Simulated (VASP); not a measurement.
# Mesh, vacuum, cutoff and functional for a single sheet of TiTe2, part 2 of 4

How far does the level below the vacuum of a single sheet of TiTe2 depend on the numerical settings, and how far on the functional?

VASP 6.6.1, plane waves and PAW; the level of theory is named at each step.

So far, highest filled level below the vacuum (eV): step 2 (the base run) 4.99; step 3 (another mesh, mesh points along a 3, k-mesh 3×3×1) 4.92.

### Step 4. Another mesh, mesh points along a 6, k-mesh 6×6×1

Level of this step: PBEsol, no spin polarisation; plane waves and PAW (Te, Ti) (VASP).

Contents of INCAR:

```
SYSTEM = TiTe2
PREC = Normal
ENCUT = 350
EDIFF = 1E-06
NELM = 120
ISMEAR = 0
SIGMA = 0.05
LREAL = .FALSE.
ALGO = Normal
GGA = PS
NBANDS = 14
LASPH = .TRUE.
LORBIT = 11
LWAVE = .FALSE.
LCHARG = .FALSE.
KPAR = 4
IDIPOL = 3
LDIPOL = .TRUE.
DIPOL = 0.5 0.5 0.5
LVHAR = .TRUE.
LVACPOTAV = .TRUE.
```

Contents of POSCAR:

```
TiTe2
1.0
    3.7770000000      0.0000000000      0.0000000000
   -1.8885000000      3.2709779500      0.0000000000
    0.0000000000      0.0000000000     18.4153488000
Te Ti
2 1
Direct
    0.6666666670      0.3333333330      0.5927310370
    0.3333333330      0.6666666670      0.4072689630
    0.0000000000      0.0000000000      0.5000000000
```

Contents of KPOINTS:

```
Automatic mesh
0
Gamma
6 6 1
0 0 0
```

Potentials, in the order of the species: Te and Ti (PBE family, release 64).

On the command line:

```console
> mpirun -np 4 vasp_std
```

Output:

```text
[banner, memory and clock lines left out]
running    4 mpi-ranks, on    1 nodes
[...]
[... a notice as in an earlier step ...]

 LDA part: xc-table for (Slater+PW92), standard interpolation
 POSCAR, INCAR and KPOINTS ok, starting setup
[...]
entering main loop
       N       E                     dE             d eps       ncg     rms          rms(c)
DAV:   1     0.781549975514E+02    0.78155E+02   -0.38796E+03   196   0.593E+02
DAV:   2    -0.113713907033E+02   -0.89526E+02   -0.82703E+02   274   0.135E+02
DAV:   3    -0.194643874228E+02   -0.80930E+01   -0.78516E+01   264   0.456E+01
DAV:   4    -0.197533397588E+02   -0.28895E+00   -0.28135E+00   274   0.968E+00
[...]
DAV:  22    -0.172401235378E+02   -0.78140E-05   -0.44679E-07   156   0.736E-03    0.121E-03
DAV:  23    -0.172401249937E+02   -0.14558E-05   -0.10590E-07   158   0.224E-03    0.128E-03
DAV:  24    -0.172401255409E+02   -0.54722E-06   -0.66510E-08   146   0.218E-03
 [... a notice as in an earlier step ...]

   1 F= -.17240126E+02 E0= -.17238986E+02  d E =-.227976E-02
```

The job ended after 9.6 s (4 MPI ranks of Intel Xeon Platinum 8259CL at 2.50GHz (Skylake/Cascade Lake), shared host; peak memory 0.64 GiB; 33 s of CPU time).

From OUTCAR (step 4):

```text
  Total       -1.3855639     -1.3855639     -0.6821694      0.0000000      0.0000000      0.0000000
  in kB       -9.7573657     -9.7573657     -4.8039476      0.0000000      0.0000000      0.0000000
  external PRESSURE =      -8.1062263 kB  Pullay stress =       0.0000000 kB

 POSITION                                       TOTAL-FORCE (eV/Angst)
 -----------------------------------------------------------------------------------
      1.88850      1.09033     10.91535         0.000000     -0.000000     -0.196022
     -0.00000      2.18065      7.50000        -0.000000      0.000000      0.196022
      0.00000      0.00000      9.20767        -0.000000      0.000000      0.000000
 -----------------------------------------------------------------------------------
    total drift:                                0.000000     -0.000000     -0.000000

  FREE ENERGIE OF THE ION-ELECTRON SYSTEM (eV)
  ---------------------------------------------------
  free  energy   TOTEN  =       -17.2401255409 eV

  energy  without entropy=      -17.2378457804  energy(sigma->0) =      -17.23898566

[... 1 part as in an earlier step ...]

[... 2 further parts left out ...]
[key lines of the parts left out:]
E-fermi :  -1.3900
```

Against the base run its depth below the vacuum changes by +0.07 eV and the energy by +4.7 meV an atom.

### Step 5. Another mesh, mesh points along a 12, k-mesh 12×12×1

INCAR is that of step 4.

POSCAR is that of step 4.

Contents of KPOINTS:

```
Automatic mesh
0
Gamma
12 12 1
0 0 0
```

On the command line:

```console
> mpirun -np 4 vasp_std
```

Output:

```text
[... set-up lines as in an earlier step ...]
 entering main loop
       N       E                     dE             d eps       ncg     rms          rms(c)
DAV:   1     0.808918820299E+02    0.80892E+02   -0.38231E+03   532   0.591E+02
DAV:   2    -0.112420069781E+02   -0.92134E+02   -0.85660E+02   754   0.137E+02
DAV:   3    -0.194840150523E+02   -0.82420E+01   -0.80766E+01   724   0.471E+01
DAV:   4    -0.197744246928E+02   -0.29041E+00   -0.28832E+00   744   0.988E+00
[...]
DAV:  22    -0.172567720868E+02   -0.17051E-04   -0.32646E-06   554   0.159E-02    0.402E-03
DAV:  23    -0.172567738342E+02   -0.17474E-05   -0.50970E-07   476   0.962E-03    0.137E-03
DAV:  24    -0.172567741173E+02   -0.28302E-06   -0.65710E-08   404   0.121E-03
 [... a notice as in an earlier step ...]

   1 F= -.17256774E+02 E0= -.17255810E+02  d E =-.192830E-02
```

The job ended after 14 s (4 MPI ranks; peak memory 0.72 GiB).

Parts of OUTCAR (step 5):

```text
  Total       -1.6175228     -1.6175228     -0.4559862      0.0000000     -0.0000000      0.0000000
  in kB      -11.3908583    -11.3908583     -3.2111291      0.0000000     -0.0000000      0.0000000
  external PRESSURE =      -8.6642819 kB  Pullay stress =       0.0000000 kB

 POSITION                                       TOTAL-FORCE (eV/Angst)
 -----------------------------------------------------------------------------------
      1.88850      1.09033     10.91535         0.000000     -0.000000     -0.129999
     -0.00000      2.18065      7.50000        -0.000000      0.000000      0.129999
      0.00000      0.00000      9.20767         0.000000      0.000000      0.000000
 -----------------------------------------------------------------------------------
    total drift:                                0.000000     -0.000000     -0.000000

  FREE ENERGIE OF THE ION-ELECTRON SYSTEM (eV)
  ---------------------------------------------------
  free  energy   TOTEN  =       -17.2567741173 eV

  energy  without entropy=      -17.2548458141  energy(sigma->0) =      -17.25580997

[... 1 part as in an earlier step ...]

[... 2 further parts left out ...]
[key lines of the parts left out:]
E-fermi :  -1.3268
```

Against the base run its depth below the vacuum changes by +0.01 eV and the energy by -0.9 meV an atom.

### Step 6. Comparing the runs

Times are for 4 MPI ranks of Intel Xeon Platinum 8259CL at 2.50GHz (Skylake/Cascade Lake), shared host. Results by setting:

```csv
no.,mesh points along a,highest filled level below the vacuum (eV),energy at zero smearing (eV),time,memory (GiB)
1,3,4.923,-17.06,6.8 s,0.43
2,6,5.059,-17.24,9.6 s,0.64
3,12,4.999,-17.26,14 s,0.72
```

### Step 7. Another vacuum, vacuum width 5

Too little vacuum lets the faces of neighbouring images overlap, and too much only costs plane waves.

INCAR is that of step 5.

Contents of POSCAR:

```
TiTe2
1.0
    3.7770000000      0.0000000000      0.0000000000
   -1.8885000000      3.2709779500      0.0000000000
    0.0000000000      0.0000000000      8.4153487819
Te Ti
2 1
Direct
    0.6666666670      0.3333333330      0.7029237807
    0.3333333330      0.6666666670      0.2970762193
    0.0000000000      0.0000000000      0.5000000000
```

Contents of KPOINTS:

```
Automatic mesh
0
Gamma
9 9 1
0 0 0
```

On the command line:

```console
> mpirun -np 4 vasp_std
```

Output:

```text
[... set-up lines as in an earlier step ...]
 entering main loop
       N       E                     dE             d eps       ncg     rms          rms(c)
DAV:   1     0.643138164911E+02    0.64314E+02   -0.44280E+03   336   0.673E+02
DAV:   2    -0.132938647158E+02   -0.77608E+02   -0.72436E+02   398   0.139E+02
DAV:   3    -0.195732307241E+02   -0.62794E+01   -0.60729E+01   450   0.458E+01
DAV:   4    -0.197429186450E+02   -0.16969E+00   -0.16952E+00   440   0.832E+00
DAV:   5    -0.197453255933E+02   -0.24069E-02   -0.24069E-02   482   0.889E-01    0.136E+01
DAV:   6    -0.194429367137E+02    0.30239E+00   -0.71783E+00   416   0.314E+01    0.131E+01
DAV:   7    -0.177693137090E+02    0.16736E+01   -0.10355E+01   400   0.414E+01    0.737E+00
DAV:   8    -0.173097922627E+02    0.45952E+00   -0.97884E-01   344   0.820E+00    0.255E+00
DAV:   9    -0.172209513146E+02    0.88841E-01   -0.16505E-01   382   0.483E+00    0.120E+00
DAV:  10    -0.172259919874E+02   -0.50407E-02   -0.35807E-02   342   0.245E+00    0.747E-01
DAV:  11    -0.172180369441E+02    0.79550E-02   -0.89984E-03   342   0.149E+00    0.121E-01
DAV:  12    -0.172182956507E+02   -0.25871E-03   -0.10343E-03   390   0.199E-01    0.982E-02
DAV:  13    -0.172186434056E+02   -0.34775E-03   -0.96927E-04   336   0.271E-01    0.792E-02
DAV:  14    -0.172185875244E+02    0.55881E-04   -0.84554E-05   444   0.127E-01    0.368E-02
DAV:  15    -0.172185981633E+02   -0.10639E-04   -0.88838E-06   378   0.188E-02    0.194E-02
DAV:  16    -0.172185989245E+02   -0.76120E-06   -0.65533E-06   396   0.293E-02
 -----------------------------------------------------------------------------
|                                                                             |
|           W    W    AA    RRRRR   N    N  II  N    N   GGGG   !!!           |
|           W    W   A  A   R    R  NN   N  II  NN   N  G    G  !!!           |
|           W    W  A    A  R    R  N N  N  II  N N  N  G       !!!           |
|           W WW W  AAAAAA  RRRRR   N  N N  II  N  N N  G  GGG   !            |
|           WW  WW  A    A  R   R   N   NN  II  N   NN  G    G                |
|           W    W  A    A  R    R  N    N  II  N    N   GGGG   !!!           |
|                                                                             |
|     The minimum charge density times volume of the cell along the axis      |
|     of the dipole correction is larger 1E-1, which could mean that your     |
|     workfunction is not accurate as there is no field free region in        |
|     your cell. Please consider either increasing the size of your cell      |
|     along the dipole correction (vacuum dimension) or perhaps               |
|     increasing the precision of your calculation.                           |
|                                                                             |
 -----------------------------------------------------------------------------

 [... a notice as in an earlier step ...]

   1 F= -.17218599E+02 E0= -.17216914E+02  d E =-.337024E-02
 -----------------------------------------------------------------------------
|                                                                             |
|           W    W    AA    RRRRR   N    N  II  N    N   GGGG   !!!           |
|           W    W   A  A   R    R  NN   N  II  NN   N  G    G  !!!           |
|           W    W  A    A  R    R  N N  N  II  N N  N  G       !!!           |
|           W WW W  AAAAAA  RRRRR   N  N N  II  N  N N  G  GGG   !            |
|           WW  WW  A    A  R   R   N   NN  II  N   NN  G    G                |
|           W    W  A    A  R    R  N    N  II  N    N   GGGG   !!!           |
|                                                                             |
|     The minimum charge density times volume of the cell along the axis      |
|     of the dipole correction is larger 1E-1, which could mean that your     |
|     workfunction is not accurate as there is no field free region in        |
|     your cell. Please consider either increasing the size of your cell      |
|     along the dipole correction (vacuum dimension) or perhaps               |
|     increasing the precision of your calculation.                           |
|                                                                             |
 -----------------------------------------------------------------------------

 [... a notice as in an earlier step ...]
```

Run time: 5 s. Hardware: 4 MPI ranks; peak memory 0.51 GiB; 16 s of CPU time.

From OUTCAR (step 7):

```text
   ENCUT  =  350.0 eV  25.72 Ry    5.07 a.u.   5.76  5.76 12.84*2*pi/ulx,y,z

   NELECT =      16.0000    total number of electrons

 dipolmoment           0.000000      0.000000     -0.000000 electrons x Angstroem

 E-fermi :   3.0753

 k-point     1 :       0.0000    0.0000    0.0000
  band No.  band energies     occupation
    ...
      2      -8.0177      2.00000
      3      -1.1699      2.00000
      4       1.5285      2.00000
      5       1.5285      2.00000
      6       2.1061      2.00000
      7       3.4543      0.00000
      8       3.4543      0.00000
      9       3.5150      0.00000
     10       4.2039      0.00000
     11       4.2039      0.00000
    ...

  Total       -1.5179313     -1.5179313     -0.2692221      0.0000000      0.0000000      0.0000000
  in kB      -23.3919258    -23.3919258     -4.1488205      0.0000000      0.0000000      0.0000000
  external PRESSURE =     -16.9775574 kB  Pullay stress =       0.0000000 kB

 POSITION                                       TOTAL-FORCE (eV/Angst)
 -----------------------------------------------------------------------------------
      1.88850      1.09033      5.91535         0.000000     -0.000000     -0.096028
     -0.00000      2.18065      2.50000        -0.000000      0.000000      0.096028
      0.00000      0.00000      4.20767         0.000000      0.000000     -0.000000
 -----------------------------------------------------------------------------------
    total drift:                                0.000000     -0.000000      0.000000

  FREE ENERGIE OF THE ION-ELECTRON SYSTEM (eV)
  ---------------------------------------------------
  free  energy   TOTEN  =       -17.2185989245 eV

  energy  without entropy=      -17.2152286799  energy(sigma->0) =      -17.21691380

[... 3 parts as in an earlier step ...]

[... 13 further parts left out ...]
```

Numbers from this step:

```
electronic cycles       : 16
free energy (TOTEN)     : -17.22 eV
energy at zero smearing : -17.22 eV
Fermi energy            : 3.075 eV
```

Force by atom:

```csv
atom,x (eV/Å),y (eV/Å),z (eV/Å),size
Te1,0.0000,0.0000,-0.0960,0.0960
Te2,0.0000,0.0000,0.0960,0.0960
Ti3,0.0000,0.0000,0.0000,0.0000
```

The program found no flat vacuum in this gap and printed no vacuum level, so no level below the vacuum can be given.

### Step 8. Another vacuum, vacuum width 8

INCAR is that of step 7.

Contents of POSCAR:

```
TiTe2
1.0
    3.7770000000      0.0000000000      0.0000000000
   -1.8885000000      3.2709779500      0.0000000000
    0.0000000000      0.0000000000     11.4153487819
Te Ti
2 1
Direct
    0.6666666670      0.3333333330      0.6495945874
    0.3333333330      0.6666666670      0.3504054126
    0.0000000000      0.0000000000      0.5000000000
```

KPOINTS is that of step 7.

On the command line:

```console
> mpirun -np 4 vasp_std
```

Output:

```text
[... set-up lines as in an earlier step ...]
 entering main loop
       N       E                     dE             d eps       ncg     rms          rms(c)
DAV:   1     0.750697828859E+02    0.75070E+02   -0.42035E+03   336   0.638E+02
DAV:   2    -0.122957599743E+02   -0.87366E+02   -0.81797E+02   426   0.140E+02
DAV:   3    -0.195415000764E+02   -0.72457E+01   -0.69764E+01   430   0.465E+01
DAV:   4    -0.197730488054E+02   -0.23155E+00   -0.23119E+00   454   0.907E+00
[...]
DAV:  17    -0.172522902842E+02   -0.23754E-05   -0.11661E-05   366   0.437E-02    0.145E-02
DAV:  18    -0.172522869542E+02    0.33300E-05   -0.31389E-06   402   0.276E-02    0.329E-03
DAV:  19    -0.172522868660E+02    0.88193E-07   -0.41892E-07   264   0.637E-03
 [... a notice as in an earlier step ...]

   1 F= -.17252287E+02 E0= -.17250824E+02  d E =-.292634E-02
```

Wall time 6.6 s (4 MPI ranks); peak memory 0.55 GiB.

From OUTCAR (step 8):

```text
  Total       -1.6952220     -1.6952220     -0.3005068      0.0000000      0.0000000      0.0000000
  in kB      -19.2585402    -19.2585402     -3.4139022      0.0000000      0.0000000      0.0000000
  external PRESSURE =     -13.9769942 kB  Pullay stress =       0.0000000 kB

 POSITION                                       TOTAL-FORCE (eV/Angst)
 -----------------------------------------------------------------------------------
      1.88850      1.09033      7.41535        -0.000000      0.000000     -0.094785
     -0.00000      2.18065      4.00000         0.000000     -0.000000      0.094785
      0.00000      0.00000      5.70767         0.000000      0.000000      0.000000
 -----------------------------------------------------------------------------------
    total drift:                               -0.000000      0.000000      0.000000

  FREE ENERGIE OF THE ION-ELECTRON SYSTEM (eV)
  ---------------------------------------------------
  free  energy   TOTEN  =       -17.2522868660 eV

  energy  without entropy=      -17.2493605225  energy(sigma->0) =      -17.25082369

[... 1 part as in an earlier step ...]

[... 2 further parts left out ...]
[key lines of the parts left out:]
E-fermi :   0.9459
```

Against the base run its depth below the vacuum changes by -0.05 eV and the energy by +0.8 meV an atom.

### Step 9. Another vacuum, vacuum width 24

INCAR is that of step 8.

Contents of POSCAR:

```
TiTe2
1.0
    3.7770000000      0.0000000000      0.0000000000
   -1.8885000000      3.2709779500      0.0000000000
    0.0000000000      0.0000000000     27.4153487819
Te Ti
2 1
Direct
    0.6666666670      0.3333333330      0.5622889902
    0.3333333330      0.6666666670      0.4377110098
    0.0000000000      0.0000000000      0.5000000000
```

KPOINTS is that of step 8.

On the command line:

```console
> mpirun -np 4 vasp_std
```

Output:

```text
[... set-up lines as in an earlier step ...]
 entering main loop
       N       E                     dE             d eps       ncg     rms          rms(c)
DAV:   1     0.880883174729E+02    0.88088E+02   -0.34848E+03   336   0.553E+02
DAV:   2    -0.917645612281E+01   -0.97265E+02   -0.89187E+02   486   0.134E+02
DAV:   3    -0.193919450281E+02   -0.10215E+02   -0.99779E+01   436   0.493E+01
DAV:   4    -0.197747654968E+02   -0.38282E+00   -0.38261E+00   498   0.112E+01
[...]
DAV:  23    -0.172543432164E+02   -0.12965E-05   -0.13329E-07   282   0.405E-03    0.844E-04
DAV:  24    -0.172543482775E+02   -0.50611E-05   -0.14714E-07   256   0.146E-03    0.408E-04
DAV:  25    -0.172543490952E+02   -0.81777E-06   -0.28564E-08   294   0.765E-04
 [... a notice as in an earlier step ...]

   1 F= -.17254349E+02 E0= -.17252888E+02  d E =-.292257E-02
```

Wall time 15 s (4 MPI ranks); peak memory 0.83 GiB.

From OUTCAR (step 9):

```text
  Total       -1.6980897     -1.6980897     -0.3325211      0.0000000     -0.0000000     -0.0000000
  in kB       -8.0325389     -8.0325389     -1.5729374      0.0000000     -0.0000000     -0.0000000
  external PRESSURE =      -5.8793384 kB  Pullay stress =       0.0000000 kB

 POSITION                                       TOTAL-FORCE (eV/Angst)
 -----------------------------------------------------------------------------------
      1.88850      1.09033     15.41535         0.000000      0.000000     -0.094461
     -0.00000      2.18065     12.00000         0.000000      0.000000      0.094461
      0.00000      0.00000     13.70767        -0.000000      0.000000     -0.000000
 -----------------------------------------------------------------------------------
    total drift:                                0.000000      0.000000      0.000000

  FREE ENERGIE OF THE ION-ELECTRON SYSTEM (eV)
  ---------------------------------------------------
  free  energy   TOTEN  =       -17.2543490952 eV

  energy  without entropy=      -17.2514265272  energy(sigma->0) =      -17.25288781

[... 1 part as in an earlier step ...]

[... 2 further parts left out ...]
[key lines of the parts left out:]
E-fermi :  -2.5209
```

Against the base run its depth below the vacuum changes by +0.00 eV and the energy by +0.1 meV an atom.

### Step 10. Comparing the runs

Times are for 4 MPI ranks of Intel Xeon Platinum 8259CL at 2.50GHz (Skylake/Cascade Lake), shared host. The runs compared:

```csv
no.,vacuum width,electronic cycles,free energy (TOTEN) (eV),time,memory (GiB)
1,5,16,-17.22,5 s,0.51
2,8,19,-17.25,6.6 s,0.55
3,24,25,-17.25,15 s,0.83
```

[end of part 2 of 4]

[Lines on the potential files, build, host, timing and source positions are cut from VASP's logs without a mark.]

[Logs are printed without paths, hosts, clocks, repeated set-up lines and the standing remarks that a program may print on its own settings, such as how far it seeks lower states.]

[Hosts, paths, dates, database ids (printed as entryN), source tags and the programs' standing remarks are cut or masked in the printed files.]

[In band tables of VASP the shares of atoms and orbitals are scaled to a sum of 1 inside the atoms' spheres.]

[Runs that stopped without an error message from VASP are left out.]
